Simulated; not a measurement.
# Be₃ZnSe₄: stable or not

The cell was found from a structure generator's guess, not taken from experiment.

Level of theory: DFT PBE, scalar-relativistic, plane waves, PAW. Cutoff 420 eV, Γ-centred 6×6×2 mesh (8-atom cell), Gaussian smearing of 0.02 eV, no spin polarisation.

```
Be Zn Se
1.0
     3.74595    0.00000    0.00000
     0.00000    3.74595    0.00000
     0.00000    0.00000   10.71981
Be Zn Se
3 1 4
Direct
  0.50000 0.50000 0.26254
  0.00000 0.00000 0.50000
  0.50000 0.50000 0.73746
  0.00000 0.00000 0.00000
  0.50000 0.00000 0.38143
  0.00000 0.50000 0.61857
  0.50000 0.00000 0.85421
  0.00000 0.50000 0.14579
```

Formation energies are uncorrected and refer to the elements' standard structures at the same level.

**Question.** These tests were run: energy against the elements; random kick, then relaxation without symmetry; phonons on a 2×2×1 q mesh. What do they show?

**Answer.**

| test | result |
| --- | --- |
| energy against the elements | −0.752 eV/atom |
| random kick, then relaxation without symmetry | returns |
| phonons on a 2×2×1 q mesh | no imaginary mode on the mesh, but the interpolation dips to 8i cm⁻¹ between its points |

It fails none of these tests. Other phases of the system weren't compared here, so this isn't yet thermodynamic stability.

The reference form of Se is held partly by dispersion forces, which this level lacks. The kick test ran on a coarse mesh. The run for the phonons used a 6×6×2 k mesh.

Wall-clock times, where recorded: PBE single point (8 atoms), 3.5 s; PBE cell relaxation (2 runs, 8 atoms), 19 to 25 s each; PBE phonon run, 14 min. They ran on one thread of Intel Xeon 6975P-C (Granite Rapids). Launch command: `dft run input.yaml --threads 1 --pin off --max-ram 2560MiB --backend cpu --events-out ev --progress --plain --runs-dir out`. Each time covers all that its run computed. The hosts were shared, and the program was a development build.
